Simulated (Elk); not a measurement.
## A metal with nuclear charge 23.22 (V–Cr)

Fractional nuclear charges stand for the mean of neighbouring elements (the virtual-crystal approximation); no such atom exists.

Elk 11.2.3 (with local patches), all-electron APW+lo, PBE, scalar-relativistic bands, R·Kmax = 7.5, lmax = 8, energies extrapolated to zero smearing, Fermi–Dirac smearing of 0.082 eV, spheres of 2.31 bohr, meshes bcc 18×18×18, fcc 18×18×18, hcp 17×17×9; all structures at 13.10 Å³/atom, hcp at c/a = 1.62. For eight real non-magnetic metals such differences agreed with a second LAPW code within 2 meV/atom on the same meshes, but the meshes themselves leave up to 10 meV/atom. N(EF) comes from the interpolated density of states. The volume was set, not relaxed.

Problem. Which structure is lowest at this volume?

Solution. bcc, 327 meV/atom below fcc:

| structure | E − E(bcc, no spin) (meV/atom) | N(EF), interpolated DOS (states/eV/atom) |
| --- | --- | --- |
| bcc | 0.0 | 1.56 |
| fcc | 326.7 | 1.80 |
| hcp | 381.4 | 1.98 |

Timing: 3 timed runs behind this took 20 to 36 s of wall time each, on one thread of Arm Neoverse V1. Launch command: `OMP_NUM_THREADS=1 elk`. The hosts were shared with other jobs.
